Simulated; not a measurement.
## Ti₂GaC: from a trial structure to a relaxed crystal

Method: DFT PBE, scalar-relativistic, plane waves, PAW. Cutoff 420 eV, Γ-centred k mesh, Gaussian smearing, no spin polarisation in the final step.

Ti₂GaC was placed on the sites of a reported AlTlSe2 cell (I4/mcm, No. 140), with Ga in place of Al, C in place of Tl, Ti in place of Se, at a guessed volume.

```xyz
8
Lattice="-3.3165 3.3165 2.5798 3.3165 -3.3165 2.5798 3.3165 3.3165 -2.5798" Properties=species:S:1:pos:R:3 pbc="T T T"
Ti    4.4222    1.1057    0.0000
Ti    2.2108    1.1057    2.5798
Ti   -1.1057    2.2108    2.5798
Ti    1.1057    2.2108    0.0000
Ga    3.3165    0.0000    1.2899
Ga    0.0000    3.3165    1.2899
C     0.0000    0.0000    3.8698
C     0.0000    0.0000    1.2899
```

Cell and atoms relax at zero pressure; the relaxation can't lower the symmetry of the start. After a coarse first stage the cell is made exact in the group found at 0.06 Å.

Energies over the elements count from the elements' standard structures at the same level, with no empirical corrections.

What does it relax into?

It ends in P4/mmm (No. 123). Conventional cell: a = 4.512 Å, c = 2.582 Å. Around Ti lie 2 Ti at 2.58 Å, 4 C at 2.60 Å, 4 Ga at 2.60 Å and 4 Ti at 3.19 Å; around Ga lie 2 Ga at 2.58 Å, 8 Ti at 2.60 Å and 4 C at 3.19 Å; C is coordinated by 2 C at 2.58 Å, 8 Ti at 2.60 Å and 4 Ga at 3.19 Å.

```xyz
4
Lattice="4.5120 0.0000 0.0000 0.0000 4.5120 0.0000 0.0000 0.0000 2.5818" Properties=species:S:1:pos:R:3 pbc="T T T"
Ti    2.2560    0.0000    0.0000
Ti    0.0000    2.2560    0.0000
Ga    2.2560    2.2560    1.2909
C     0.0000    0.0000    1.2909
```

What are its volume, energy, density and gap?

The volume per atom is 13.14 Å³. The density is 5.61 g/cm³, the energy over the elements is 0.40 eV/atom and the gap on the 10×10×18 mesh is 0 eV (a metal).

The final run used a 10×10×18 mesh on its 4-atom cell and 0.10 eV smearing. The k mesh leaves about 4 meV/atom of noise in metals. Symmetry constrained the relaxation, so the result can be a saddle point.

Cost: 3 runs of about 2.2 core-minutes in all, on Oxide Virtual Turin-like Processor (Zen 5) (shared hosts).